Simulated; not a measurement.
## CuF3: input and output

input.yaml

```yaml
crystal:
  lattice:
    - [3.78159965, 0.0, 0.0]
    - [0.0, 3.78159965, 0.0]
    - [0.0, 0.0, 7.5631993]
  atoms:
    - { symbol: Cu, position: [0.0, 0.0, 0.0], spin: 2.0 }
    - { symbol: Cu, position: [0.0, 0.0, 0.5], spin: -2.0 }
    - { symbol: F, position: [0.5, 0.0, 0.0] }
    - { symbol: F, position: [0.5, 0.0, 0.5] }
    - { symbol: F, position: [0.0, 0.5, 0.0] }
    - { symbol: F, position: [0.0, 0.5, 0.5] }
    - { symbol: F, position: [0.0, 0.0, 0.25] }
    - { symbol: F, position: [0.0, 0.0, 0.75] }
kpoints:
  mp_grid: { grid: [6, 6, 3], shift: [0, 0, 0] }
  band_path:
    path:
      - [0.0, 0.0, 0.0]
      - [0.0, 0.5, 0.0]
      - [0.5, 0.5, 0.0]
      - [0.0, 0.0, 0.0]
      - [0.5, 0.5, 1.0]
      - [0.0, 0.5, 0.0]
      - [0.5, 0.5, 1.0]
      - [0.5, 0.5, 0.0]
    npoints: 8
magnetization:
  spin_polarized: true
scf:
  occupations: { method: fermi_dirac, width: 0.0308 }
  lower_state_search: "off"
  max_iter: 200
hamiltonian:
  pseudopotentials: { kind: paw }
  xc: pbe
basis:
  ecutwfc: 420
  fft_grid_basis: typed
output:
  forces: true
  stress: true
  eigenvalues: true
  bader: true
  populations: true
  elf: true
  write_potential: true
  volumetric_format: npy
  dos:
    e_range: [-12, 8]
    de: 0.05
    projected: { site_lists: { Cu: [Cu], F: [F] } }
checkpoint:
  read: saved_state
```

The saved state is an earlier solution for the same cell, perhaps on another mesh. The state carries no moments; the state need not be the lowest.

Output (shortened):

```
SCF iter   1: F=—  Δρ=2.03e-2  dr2=8.24e-2  dr2_m=1.12e-1  M=-0.000 μB ∫|m|=0.025 μB
SCF iter   2: F=—  Δρ=1.42e-2  dr2=3.79e-2  dr2_m=5.34e-2  M=-0.000 μB ∫|m|=0.019 μB
SCF iter   3: F=—  Δρ=5.91e-3  dr2=3.03e-3  dr2_m=2.58e-2  M=-0.000 μB ∫|m|=0.017 μB
SCF iter   4: F=—  Δρ=3.62e-3  dr2=4.38e-4  dr2_m=1.27e-2  M=-0.000 μB ∫|m|=0.014 μB
SCF iter   5: F=—  Δρ=2.53e-3  dr2=1.83e-4  dr2_m=6.27e-3  M=-0.000 μB ∫|m|=0.012 μB
SCF iter   6: F=—  Δρ=1.78e-3  dr2=1.47e-4  dr2_m=3.10e-3  M=-0.000 μB ∫|m|=0.012 μB
SCF iter   7: F=—  Δρ=1.31e-3  dr2=3.48e-4  dr2_m=1.54e-3  M=-0.000 μB ∫|m|=0.012 μB
SCF iter   8: F=—  Δρ=1.09e-4  dr2=3.86e-5  dr2_m=2.28e-6  M=-0.000 μB ∫|m|=0.010 μB
SCF iter   9: F=—  Δρ=1.26e-4  dr2=1.09e-5  dr2_m=1.02e-5  M=-0.000 μB ∫|m|=0.004 μB
SCF iter  10: F=—  Δρ=9.69e-5  dr2=5.84e-6  dr2_m=6.39e-6  M=-0.000 μB ∫|m|=0.004 μB
SCF iter  11: F=—  Δρ=6.57e-5  dr2=4.23e-7  dr2_m=4.12e-6  M=-0.000 μB ∫|m|=0.003 μB
SCF iter  12: F=—  Δρ=5.32e-5  dr2=5.28e-8  dr2_m=2.76e-6  M=-0.000 μB ∫|m|=0.003 μB
SCF iter  13: F=—  Δρ=3.25e-5  dr2=1.18e-6  dr2_m=4.12e-7  M=-0.000 μB ∫|m|=0.002 μB
SCF iter  14: F=—  Δρ=5.02e-5  dr2=6.28e-6  dr2_m=1.99e-7  M=-0.000 μB ∫|m|=0.002 μB  recentre
SCF iter  15: F=—  Δρ=5.07e-5  dr2=6.26e-6  dr2_m=2.15e-7  M=-0.000 μB ∫|m|=0.002 μB
SCF iter  16: F=—  Δρ=2.52e-5  dr2=1.59e-6  dr2_m=3.63e-8  M=-0.000 μB ∫|m|=0.001 μB
SCF iter  17: F=-18094.3925 eV  Δρ=5.45e-6  dr2=1.40e-8  dr2_m=2.36e-8  M=-0.000 μB ∫|m|=0.000 μB
SCF iter  18: F=-18094.3925 eV  Δρ=2.90e-6  dr2=1.22e-8  dr2_m=4.80e-9  M=-0.000 μB ∫|m|=0.000 μB
SCF iter  19: F=-18094.3925 eV  Δρ=1.01e-6  dr2=1.38e-9  dr2_m=4.72e-10  M=-0.000 μB ∫|m|=0.000 μB
SCF iter  20: F=-18094.3925 eV  Δρ=7.50e-7  dr2=8.85e-10  dr2_m=1.68e-10  M=-0.000 μB ∫|m|=0.000 μB
SCF iter  21: F=-18094.3925 eV  Δρ=2.61e-7  dr2=6.78e-11  dr2_m=2.82e-11  M=-0.000 μB ∫|m|=0.000 μB
Magnetization:  0.0000 μB (40.0000 up, 40.0000 down)
Absolute magnetization: 0.0000 μB (∫|ρ↑−ρ↓|, with the PAW one-centre terms)
Spin contamination: 0.0000 ħ² per cell (⟨S²⟩ above its minimum at these occupations)
Per-site moments (μB) at R_I (Å): [(-4.504e-6, 0.7800), (3.233e-6, 0.7800), (5.684e-7, 0.7800), (-7.366e-7, 0.7800), (5.684e-7, 0.7800), (-7.366e-7, 0.7800), (-7.900e-8, 0.7800), (-7.900e-8, 0.7800)]
Free energy (F): -18094.3925 eV
Harris-Foulkes:  -18094.3925 eV  (|F-HF|=1.09e-11)
Internal energy: -18094.3810 eV  (E = F + TS)
E sigma→0 (E₀):  -18094.3868 eV
Entropy (-TS):   -0.0115 eV (-1.431 meV/atom)
Fermi energy:    0.9818 eV
--- Per-component energies (eV) ---
  E_band       = -1586.2647
  E_kinetic    = 1815.6594
  E_local      = -16528.0623  (includes V_loc(G=0)·N_el)
  E_nonlocal   = 1194.8624
  E_hartree    = 7004.9222
  E_xc         = -651.5301
  E_vxc        = -836.2829  (∫ρ·V_xc dr)
  E_paw        = -4498.2204  (= ΣΔE_a)
  E_vpaw       = -1242.2985  (= ΣTr[D̂ρ^β])
  E_aug_tail   = 0.0119  (compensation charges beyond the density's cutoff)
  E_ewald      = -6432.0241
  E_smearing   = -0.0115  (= −TS)
--- Stress (GPa, compression-positive) ---
        0.5465       0.0000       0.0000
        0.0000       0.5465       0.0000
        0.0000       0.0000       0.5465
  P = ⅓ Tr σ = 0.5465 GPa (5.465 kbar)
--- Löwdin populations: 8 sites ---
  site symbol       q [e]    m [muB]
     0     Cu     17.3484     0.0000
     1     Cu     17.3484     0.0000
     2      F      7.4919     0.0000
     3      F      7.4919     0.0000
     4      F      7.4919     0.0000
     5      F      7.4919     0.0000
     6      F      7.4919     0.0000
     7      F      7.4919     0.0000
  spilling = 0.0044 (of n_electrons = 80.0000)
--- Bader charges: 8 sites ---
  site symbol  charge [e]  shift [e]    m [muB]
     0     Cu      1.6423     0.0097     0.0000
     1     Cu      1.6423     0.0097     0.0000
     2      F     -0.5474     0.0032     0.0000
     3      F     -0.5474     0.0032     0.0000
     4      F     -0.5474     0.0032     0.0000
     5      F     -0.5474     0.0032     0.0000
     6      F     -0.5474     0.0032     0.0000
     7      F     -0.5474     0.0032     0.0000
```

Origin: a known structure type with other elements, at an estimated volume, so it need not be a known compound.

Timing: the run behind this (8 atoms in its input) took 1.8 min on one thread (processor not recorded). The program was a development build.
